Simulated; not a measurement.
Computed with DFT PBE, scalar-relativistic, plane waves, PAW. Cutoff 420 eV, Γ-centred meshes of about 0.25 Å⁻¹ or finer for metals and 0.3 Å⁻¹ for insulators (2π included), Gaussian smearing. No spin polarisation.

Temperature and zero-point effects are left out.

Compare these two cells of BaHfRe₃B, each relaxed at this level.

1.

```yaml
crystal:
  lattice:
    - [5.97650, 0.00000, 0.00000]
    - [0.00000, 3.07770, 0.00000]
    - [-2.78303, 0.00000, 6.35859]
  atoms:
    - { symbol: Ba, position: [0.50000, 0.00000, 0.50000] }
    - { symbol: Hf, position: [0.00000, 0.50000, 0.00000] }
    - { symbol: Re, position: [0.15204, 0.00000, 0.73418] }
    - { symbol: Re, position: [0.84796, 0.00000, 0.26582] }
    - { symbol: Re, position: [0.50000, 0.50000, 0.00000] }
    - { symbol: B, position: [0.00000, 0.50000, 0.50000] }
```

2.

```yaml
crystal:
  lattice:
    - [5.02476, 0.00000, 0.00000]
    - [-2.51238, 4.35157, 0.00000]
    - [0.00000, 0.00000, 7.67304]
  atoms:
    - { symbol: Ba, position: [0.00000, 0.00000, 0.34669] }
    - { symbol: Hf, position: [0.00000, 0.00000, 0.84536] }
    - { symbol: Re, position: [0.50056, 0.49944, 0.02909] }
    - { symbol: Re, position: [0.50056, 0.00111, 0.02909] }
    - { symbol: Re, position: [0.99889, 0.49944, 0.02909] }
    - { symbol: B, position: [0.66667, 0.33333, 0.80466] }
```

Question: Which is lower in energy, and by how much?

Answer: Cell 1 is lower, by 0.35 eV/atom. Cell 1 has space group P2/m (No. 10), 19.5 Å³/atom and no gap on its mesh; cell 2 has space group P3m1 (No. 156), 28.0 Å³/atom and no gap. Counting Ba, Hf or Re atoms around B (for each partner element, those within 1.25 times its shortest distance or 1.15 times the sum of covalent radii, where it is the nearest in units of that sum or under 1.3; a plus sign parts groups by distance over the sum of covalent radii), cell 1 has B 4+4 and cell 2 has B 3+3. The denser one is the lower, and pressure would at first widen the difference. Even the lower one lies +0.31 eV/atom against the reference forms of the elements (uncorrected), so neither is stable at this level. In cell 1, Ba has 2 Ba at 3.08 Å, 2 Re at 3.11 Å, 4 B at 3.36 Å, 2 Re at 3.57 Å, 4 Re at 3.80 Å and 4 Hf at 3.88 Å; Hf has 4 Re at 2.82 Å, 2 Re at 2.99 Å, 2 Hf at 3.08 Å, 2 B at 3.47 Å and 4 Ba at 3.88 Å; around Re on a site of symmetry m lie 2 B at 2.16 Å, 2 Re at 2.65 Å, 2 Hf at 2.82 Å, 3 Re at 3.02–3.08 Å, 1 Ba at 3.11 Å and 1 Ba at 3.57 Å; around B lie 4 Re at 2.16 Å, 2 B at 3.08 Å and 4 Ba at 3.36 Å; 1 more site not described. In cell 2, Ba has 6 Re at 3.50 Å and 2 Hf at 3.83–3.85 Å; around Hf lie 6 Re at 2.88 Å, 3 B at 2.92 Å and 2 Ba at 3.83–3.85 Å; Re is surrounded by 1 B at 2.25 Å, 4 Re at 2.50–2.52 Å, 2 Hf at 2.88 Å and 2 Ba at 3.50 Å; B has 3 Re at 2.25 Å and 3 Hf at 2.92 Å. Both come from trial cells of a structure search.

Spin–orbit coupling, which can matter for Hf and Re, is left out. Trial moments fell under 0.15 μB along the way in P2/m and P3m1; another start might hold them. Cells relaxed within their symmetry can be saddle points.

Wall times with 6 atoms in the input, where recorded: PBE single point (2 runs), 22 to 29 s each; PBE cell relaxation (2 runs), 54 s to 1.8 min each. They ran on one thread of Intel Xeon 6975P-C (Granite Rapids). Launch command: `dft run input.yaml --threads 1 --pin off --max-ram 2560MiB --backend cpu --events-out ev --progress --plain --runs-dir out`. This isn't a like-for-like benchmark. The hosts were shared, and the program was a development build.
